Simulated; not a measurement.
Computed with DFT PBE, scalar-relativistic, plane waves, PAW. All cells share a 420 eV cutoff and Γ-centred k meshes spaced about 0.3 Å⁻¹ or finer (0.25 for metals, 2π included). No spin polarisation.

All energies are static (0 K, no zero-point motion).

Two forms of Hf3H4 were relaxed alike.

1.

```
Hf H
1.0
     1.63788    0.94563    8.29426
    -1.63788    0.94563    8.29426
     0.00000   -1.89126    8.29426
Hf H
3 4
Direct
  0.77538 0.77538 0.77538
  0.22462 0.22462 0.22462
  0.00000 0.00000 0.00000
  0.85768 0.85768 0.85768
  0.14232 0.14232 0.14232
  0.69392 0.69392 0.69392
  0.30608 0.30608 0.30608
```

2.

```
Hf H
1.0
     3.31815    0.00000    0.00000
    -1.65907    2.87360    0.00000
     0.00000    0.00000    8.12932
Hf H
3 4
Cartesian
  0.0000 1.9157 5.4617
  1.6591 0.9579 2.6677
  0.0000 0.0000 0.0000
  0.0000 1.9157 7.4753
  0.0000 1.9157 3.4099
  1.6591 0.9579 4.7194
  1.6591 0.9579 0.6540
```

Question: Which would you expect to be lower, and how large is the difference?

Answer: Cell 2 is lower, by 39 meV/atom. Cell 1 has space group R-3m (No. 166), 11.0 Å³/atom and no gap on its mesh; cell 2 has space group P-3m1 (No. 164), 11.1 Å³/atom and no gap. In cell 1, Hf on a site of symmetry 3m has 5 H at 2.03–2.07 Å; around Hf on a site of symmetry -3m lie 6 H at 2.01 Å; around H on its first site lie 4 Hf at 2.05–2.07 Å and 3 H at 2.25 Å; 1 more site not described. In cell 2, Hf on a site of symmetry 3m has 5 H at 2.01–2.05 Å; Hf on a site of symmetry -3m has 6 H at 2.02 Å; H on its first site is surrounded by 4 Hf at 2.01–2.02 Å and 3 H at 2.32 Å; 1 more site not described. Both come from trial cells of a structure search, whose lowest cell (Immm, 11.0 Å³/atom) lies 19 meV/atom below the lower of the two.

Spin–orbit coupling, which can matter for Hf, is left out. With hydrogen, zero-point motion can shift such differences by 10 meV/atom or more. Cells relaxed within their symmetry can be saddle points. Some structure types and database cells were kept out of the candidates from the start, so a known form may be missing.

Time and hardware: 3 of the runs behind this (PBE cell relaxation; inputs of 7 atoms) took 76 s to 7.8 min of wall time each, on one thread of Arm Neoverse V1. Launch command: `dft run input.yaml --threads 1 --pin off --max-ram 2560MiB --backend cpu --events-out ev --progress --plain --runs-dir out`. The hosts were shared, so the times are rough. The program was a development build.
